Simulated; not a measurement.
A substitution in LuAsO4

All numbers are results of r²SCAN, scalar-relativistic (spin polarisation where moments were expected) in a plane-wave PAW code at 500 eV, Gaussian smearing of 0.05 eV, not measurements.

LuAsO4 was relaxed to zero pressure in the zircon structure.

Symmetry: I4_1/amd, No. 141, tetragonal system. Conventional cell: a = 6.957 Å, b = 6.957 Å, c = 6.234 Å, α = 90.00°, β = 90.00°, γ = 90.00°. As (site symmetry -4m2) has 4 O at 1.69 Å as nearest neighbours. Lu (site symmetry -4m2) has 8 O at 2.25 to 2.38 Å as nearest neighbours. O (site symmetry m) has 1 As at 1.69 Å as nearest neighbours. Neighbours are those within 15 % of a site's shortest distance, so a longer bond may be listed from one end only.

Results for LuAsO4: a (Å) 6.957, c (Å) 6.234, V (Å³/atom) 12.57, shortest unlike bond (Å) 1.69, gap (eV) 4.72, B0 (GPa) 148.

**Question.** All As is replaced by P and the cell relaxed again in the same space group. What comes out?

**Answer.** LuPO4: a (Å) 6.796, c (Å) 5.955, V (Å³/atom) 11.46, shortest unlike bond (Å) 1.54, gap (eV) 6.87, B0 (GPa) 157, E_f (eV/atom) -3.27.

The volume changes by −8.9 %, or −3.0 % in mean length, and the shortest unlike bond by -0.15 Å. The bulk modulus goes from 147.6 to 157.4 GPa.

Spin–orbit coupling is left out, which matters for the heaviest elements here. The PAW datasets were made for PBE. The gaps are differences of one-electron levels. E_f is the formation energy from the elements run alike, at 0 K, without zero-point energy or any correction for the binding of gas molecules or dispersion between the molecules, chains or layers of the solid elements; it is good to about 0.01 eV/atom as a calculation.

All runs used the PAW datasets of the set soft_2.

Wall-clock times with 12 atoms in the input, where recorded: r2SCAN fixed-volume relaxation (10 runs), 19 to 27 s each; r2SCAN single point (2 runs), 24 to 28 s each. They ran on 4 threads of Arm Neoverse V2 or Intel Xeon Platinum 8488C (Sapphire Rapids). Launch command: `dft run input.yaml --threads 4 --pin off --max-ram 8192MiB --backend cpu --events-out ev --progress --plain --runs-dir out`. This isn't a like-for-like benchmark. The hosts were shared, and the program was a development build.
